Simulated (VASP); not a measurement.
A run of VASP 6.6.1:

The input INCAR:

```
PREC     = Accurate       # precision mode
ENCUT    = 900            # plane-wave cutoff, eV
EDIFF    = 1E-6           # SCF threshold, eV
ISMEAR   = -1             # smearing method
SIGMA    = 0.05           # smearing width, eV
LREAL    = False          # projectors in reciprocal space
LASPH    = True           # aspherical terms in the spheres
NELM     = 80             # most SCF steps
ALGO     = Fast           # electronic algorithm
ISIF     = 3              # what is computed and relaxed
LWAVE    = False          # write WAVECAR
LCHARG   = False          # write CHGCAR
GGA      = PE             # functional
IBRION   = 2              # ionic algorithm
NSW      = 40             # ionic steps
EDIFFG   = -0.01          # ionic threshold
```

The input KPOINTS:

```
Automatic mesh
0
Gamma
  9 9 9
```

The input POSCAR:

```
LiS
1.0
    0.0000000000      2.5066000000      2.5066000000
    2.5066000000      0.0000000000      2.5066000000
    2.5066000000      2.5066000000      0.0000000000
Li S
1 1
Direct
    0.5000000000      0.5000000000      0.5000000000
    0.0000000000      0.0000000000      0.0000000000
```

Potentials or basis: VASP PAW PBE potentials, release 54 (Li, S).

Run with:

```console
$ cat potpaw_PBE.54/Li/POTCAR potpaw_PBE.54/S/POTCAR > POTCAR
$ mpirun -np 1 vasp_std > vasp.out
```

Hardware: 1 thread of Intel(R) Xeon(R) Platinum 8559C (Emerald Rapids), on a shared host.

Question: How long does it take, and how much memory?

Answer: It took 13 s on 1 thread of Intel(R) Xeon(R) Platinum 8559C (Emerald Rapids) (shared host), peak memory 0.2 GiB. Counts: scf iterations 15, k points 35, ion steps 2.
